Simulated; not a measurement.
Computed with DFT PBE, scalar-relativistic, plane waves, PAW. Cutoff 420 eV, Γ-centred meshes of about 0.25 Å⁻¹ or finer for metals and 0.3 Å⁻¹ for insulators (2π included), Gaussian smearing. No spin polarisation.

These are static total energies at zero pressure.

Two relaxed structures of Ge2As:

A.

```
CELL_PARAMETERS angstrom
1.96051 1.13190 11.45475
-1.96051 1.13190 11.45475
0.00000 -2.26380 11.45475
ATOMIC_POSITIONS crystal
Ge 0.32058 0.32058 0.32058
Ge 0.67942 0.67942 0.67942
Ge 0.24832 0.24832 0.24832
Ge 0.75169 0.75169 0.75169
As 0.88274 0.88274 0.88274
As 0.11726 0.11726 0.11726
```

B.

```
CELL_PARAMETERS angstrom
3.90685 0.00000 0.00000
-1.95342 3.38343 0.00000
0.00000 0.00000 11.57818
ATOMIC_POSITIONS crystal
Ge 0.33333 0.66667 0.96184
Ge 0.66667 0.33333 0.03816
Ge 0.33333 0.66667 0.74661
Ge 0.66667 0.33333 0.25339
As 0.33333 0.66667 0.34972
As 0.66667 0.33333 0.65028
```

Question: Which would you expect to be lower, and how large is the difference?

Answer: They are level within the accuracy (under 1 meV/atom apart). A has space group R-3m (No. 166), 25.4 Å³/atom and no gap over mesh and band path; B has space group P-3m1 (No. 164), 25.5 Å³/atom and a gap of 0.07 eV. Counting As atoms around Ge (those within 1.25 times the shortest such distance or 1.15 times the sum of covalent radii; a plus sign parts nearer from farther groups; the shortest distance is added where it is long for a bond; a slash parts the counts of unlike sites), A has Ge 3/3+3 from 4.2 Å and B has Ge 3/4 from 4.3 Å. A and B both hold Ge–Ge nets. In A, Ge on its first site has 4 Ge at 2.43–2.48 Å; around Ge on its second site lie 1 Ge at 2.48 Å and 3 As at 2.52 Å; As is surrounded by 3 Ge at 2.52 Å. In B, Ge on its first site has 4 Ge at 2.42–2.49 Å; around Ge on its second site lie 1 Ge at 2.49 Å and 3 As at 2.52 Å; As has 3 Ge at 2.52 Å. Both come from trial cells of a structure search.

No dispersion correction is applied, so the spacing and binding between layers, chains or molecules are poorly described (R-3m, P-3m1), and this can change margins and order among such cells. Small gaps are read on the mesh alone, and bands can cross between its points. Cells relaxed within their symmetry can be saddle points. Bands overlap only slightly here, and a semilocal functional can close a small real gap.

Time and hardware: of two of the runs behind this (PBE cell relaxation; inputs of 6 atoms), the shorter took 9 min of wall time and the longer 20 min, on one thread of Intel Xeon at 2.5 GHz (Skylake/Cascade Lake). Launch command: `dft run input.yaml --threads 1 --pin off --max-ram 2560MiB --backend cpu --events-out ev --progress --plain --runs-dir out`. The hosts were shared, and the program was a development build.
